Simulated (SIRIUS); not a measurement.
# PtSe (P1) in SIRIUS: single point with PBE

Aim: the single point of PtSe with PBE.

Everything below comes from runs of SIRIUS 7.10.0. Logs are shortened: lines on timing, memory, paths and dates and some standing lists are left out, and cuts for length are marked. The log counts tension as positive stress, the text compression.

### 1 The cell of the first run

The typed cell holds 2 atoms: a = 3.702 Å, b = 3.702 Å, c = 3.613 Å, α = 90.00°, β = 90.00°, γ = 120.00°.

The cell comes from a database or a generator and needn't be the stable form of this composition.

### 2 Single point, PBE (atoms moved at random, drawn with an rms of 0.05 Å)

sirius.json reads:

```json
{
  "control": {
    "processing_unit": "cpu",
    "verbosity": 2,
    "num_bands_to_print": 26,
    "print_forces": true,
    "print_stress": true
  },
  "parameters": {
    "electronic_structure_method": "pseudopotential",
    "xc_functionals": ["XC_GGA_X_PBE", "XC_GGA_C_PBE"],
    "gk_cutoff": 9.3,
    "pw_cutoff": 18.6,
    "ngridk": [8, 8, 7],
    "shiftk": [0, 0, 0],
    "smearing": "fermi_dirac",
    "smearing_width": 0.0018374661,
    "num_bands": 26,
    "num_mag_dims": 0,
    "num_dft_iter": 100,
    "energy_tol": 1e-08,
    "density_tol": 1e-06
  },
  "iterative_solver": {
    "type": "davidson",
    "min_tolerance": 1e-09,
    "tolerance_scale": [0.1, 0.25]
  },
  "mixer": {
    "type": "anderson",
    "beta": 0.7,
    "max_history": 8
  },
  "settings": {
    "tol_ne": 1e-10,
    "pseudo_grid_cutoff": 6.5
  },
  "unit_cell": {
    "lattice_vectors": [
      [6.995521072578, 0.0, 0.0],
      [-3.49776052684, 6.058298966672, 0.0],
      [0.0, 0.0, 6.827281968237]
    ],
    "atom_coordinate_units": "lattice",
    "atom_types": ["Pt", "Se"],
    "atom_files": {
      "Se": "Se.json",
      "Pt": "Pt.json"
    },
    "atoms": {
      "Pt": [
        [0.009091, 0.003525, -0.014642]
      ],
      "Se": [
        [0.650277, 0.329121, 0.505832]
      ]
    }
  }
}
```

Potentials or basis: PseudoDojo 0.4.1 PBE standard (scalar relativistic).

On the command line:

```console
$ upf_to_json Se.upf
$ upf_to_json Pt.upf
$ OMP_NUM_THREADS=1 sirius.scf --input=sirius.json --output=out.json --task=0
```

Output:

```text
[info] SIRIUS version : 7.10.0
[info] number of MPI ranks           : 1
[info] MPI grid                      : 1 1
[info] maximum number of OMP threads : 1
[fft] FFT context for density and potential
[fft] =====================================
[fft]   comm size                             : 1
[fft]   plane wave cutoff                     : 18.6
[fft]   grid size                             : 45 45 45   total : 91125
[fft]   grid limits                           : -22 22   -22 22   -22 22
[fft]   number of G-vectors within the cutoff : 15714
[fft]   local number of G-vectors             : 15714
[fft]   number of G-shells                    : 1598
[fft] FFT context for coarse grid
[fft] =====================================
[fft]   comm size                             : 1
[fft]   plane wave cutoff                     : 18.6
[fft]   grid size                             : 45 45 45   total : 91125
[fft]   grid limits                           : -22 22   -22 22   -22 22
[fft]   number of G-vectors within the cutoff : 15714
[fft]   local number of G-vectors             : 15714
[fft]   number of G-shells                    : 1598
[unit cell] lattice vectors
[unit cell]   a1 :       6.9955210726      0.0000000000      0.0000000000
[unit cell]   a2 :      -3.4977605268      6.0582989667      0.0000000000
[unit cell]   a3 :       0.0000000000      0.0000000000      6.8272819682
[unit cell] reciprocal lattice vectors
[unit cell]   b1 :       0.8981725939      0.5185601870     -0.0000000000
[unit cell]   b2 :       0.0000000000      1.0371203768      0.0000000000
[unit cell]   b3 :       0.0000000000     -0.0000000000      0.9203055237
[unit cell] unit cell volume :       289.34675093 [a.u.^3]
[unit cell] 1/sqrt(omega)    :         0.05878827
[unit cell] MT volume        :         0.00000000 ( 0.00%)
[unit cell] IT volume        :       289.34675093 (100.00%)
[unit cell] number of atom types : 2
[unit cell] type id : 0 symbol : Pt mt_radius :  13.730000 num_atoms : 1
[unit cell] type id : 1 symbol : Se mt_radius :  12.130000 num_atoms : 1
[unit cell] total number of atoms : 2
[unit cell] number of symmetry classes : 2
[unit cell] number of PAW atoms : 0
[unit cell] atom id  type id  class id             position                      vector_field
[unit cell] ------------------------------------------------------------------------------------------
[unit cell]      0        0        0      0.00909   0.00352  -0.01464      0.00000   0.00000   0.00000
[unit cell]      1        1        1      0.65028   0.32912   0.50583      0.00000   0.00000   0.00000
[unit cell] atom id         position (Cartesian, a.u.)
[unit cell] ---------------------------------------------
[unit cell]      0       0.051267    0.021356   -0.099965
[unit cell]      1       3.397840    1.993913    3.453458
[unit cell] class id : 0 atom id : 0
[unit cell] class id : 1 atom id : 1
[unit cell] minimum bond length:     5.080226
[unit cell] total number of pseudo wave-functions: 19
[sym] space group number   : 1
[... 318 lines left out ...]
[find] Total energy                   :    -251.80573564 (Ha),    -503.61147128 (Ry)
[find] Free energy (E-TS)             :    -251.80604043 (Ha),    -503.61208085 (Ry)
[find] band gap (eV)                  :       0.00000000
[find] Efermi                         :       0.48048254
[find] iteration : 10, RMS : 5.096500543151e-08, energy difference : 1.003854777082e-09
[find] Hartree energy of density residual : 1.187700121209e-13
[find] bands are converged : true
[find] iterative solver converged : true
[find] converged after 11 SCF iterations!
[find] Charges and magnetic moments
[find] --------------------------------------------------------------------------------
[find] total charge          : 34.000000
[find] Energy
[find] --------------------------------------------------------------------------------
[find] valence_eval_sum               :     -22.70517979
[find] <rho|V^{XC}>                   :     -33.93104003
[find] <rho|E^{XC}>                   :     -47.90035233
[find] <mag|B^{XC}>                   :       0.00000000
[find] <rho|V^{H}>                    :     117.89846721
[find] one-electron contribution      :    -106.67260697 (Ha),    -213.34521394 (Ry)
[find] hartree contribution           :      58.94923361
[find] xc contribution                :     -47.90035233
[find] ewald contribution             :    -156.18200511
[find] PAW contribution               :       0.00000000
[find] smearing (-TS)                 :      -0.00030479
[find] SCF correction                 :      -0.00000484
[find] Total energy                   :    -251.80573564 (Ha),    -503.61147128 (Ry)
[find] Free energy (E-TS)             :    -251.80604043 (Ha),    -503.61208085 (Ry)
[find] band gap (eV)                  :       0.00000000
[find] Efermi                         :       0.48048254
[ground_state] === stress tensor components [kbar] ===
[ground_state] === stress_kin ===
[ground_state] -78542.372063   96.534895   -7.007309
[ground_state]    96.534895-78602.233093   -1.953712
[ground_state]    -7.007309   -1.953712-78257.269727
[ground_state] === stress_har ===
[ground_state] -17762.624686-1303.502100   63.979000
[ground_state] -1303.502100-16990.729369   23.554093
[ground_state]    63.979000   23.554093-25186.703949
[ground_state] === stress_ewald ===
[ground_state] 56311.191833-2131.556841  143.211854
[ground_state] -2131.55684157580.773624   52.442778
[ground_state]   143.211854   52.44277844915.161847
[ground_state] === stress_vloc ===
[ground_state]  4269.349733 3343.867521 -198.162727
[ground_state]  3343.867521 2286.541857  -73.189434
[ground_state]  -198.162727  -73.18943422844.113081
[ground_state] === stress_xc ===
[ground_state] -13699.717471   -0.835038    0.037503
[ground_state]    -0.835038-13699.289955    0.023742
[ground_state]     0.037503    0.023742-13706.275480
[ground_state] === stress_core ===
[ground_state] 25441.044002   -0.844289    0.023477
[ground_state]    -0.84428925441.583549    0.008255
[ground_state]     0.023477    0.00825525440.847782
[ground_state] === stress_nonloc ===
[ground_state] 24082.432488    6.838381    0.807005
[ground_state]     6.83838124077.468590    0.443840
[ground_state]     0.807005    0.44384024095.519511
[ground_state] === stress_us_nl ===
[ground_state] 24082.432488    6.838381    0.807005
[ground_state]     6.83838124077.468590    0.443840
[ground_state]     0.807005    0.44384024095.519511
[ground_state] === stress_total ===
[ground_state]    99.303836   10.502527    2.888802
[ground_state]    10.502527   94.115202    1.329561
[ground_state]     2.888802    1.329561  145.393064
[ground_state] ==== total Forces in Ha/bohr =====
[ground_state] atom:    0, force:       0.0038782      0.0015548     -0.0029202
[ground_state] atom:    1, force:      -0.0038779     -0.0015551      0.0029235
[ground_state] ==== ultrasoft contribution from Qij =====
[ground_state] atom:    0, force:       0.0000000      0.0000000      0.0000000
[ground_state] atom:    1, force:       0.0000000      0.0000000      0.0000000
[ground_state] ==== non-local contribution from Beta-projector =====
[ground_state] atom:    0, force:      -0.0136349     -0.0050214      0.0150295
[ground_state] atom:    1, force:      -0.0469652     -0.0146455      0.0385080
[ground_state] ==== contribution from local potential =====
[ground_state] atom:    0, force:       0.5135971      0.1860273     -0.8960028
[ground_state] atom:    1, force:      -0.4536770     -0.1666491      0.8433628
[ground_state] ==== contribution from core density =====
[ground_state] atom:    0, force:       0.0000324      0.0000264     -0.0001776
[ground_state] atom:    1, force:       0.0006464      0.0002615     -0.0007156
[ground_state] ==== Ewald forces from ions =====
[ground_state] atom:    0, force:      -0.4961186     -0.1794782      0.8782312
[ground_state] atom:    1, force:       0.4961186      0.1794782     -0.8782312
[~DFT_ground_state] local op. applied: 154555
[~DFT_ground_state] evp. work count: 23367.6
[~DFT_ground_state] number of iterative solver steps: 9844
```

Wall time 9.7 min (1 thread of Arm Neoverse V1, shared host); peak memory 2.2 GiB.

Results:

| Quantity | Value |
| --- | --- |
| Free energy | -6851.9914 eV |
| Pressure | -11.3 GPa |
| Largest force | 0.262 eV/Å |
| Band gap on the k mesh | none (metal or under the smearing width) |

Forces on the atoms (eV/Å):
```
Pt   0.199  0.080 -0.150
Se  -0.199 -0.080  0.150
```

Stress tensor (GPa, compression positive):
```
 -9.93  -1.05  -0.29
 -1.05  -9.41  -0.13
 -0.29  -0.13 -14.54
```

The run has no spin-orbit coupling, so splittings on Pt are missing.
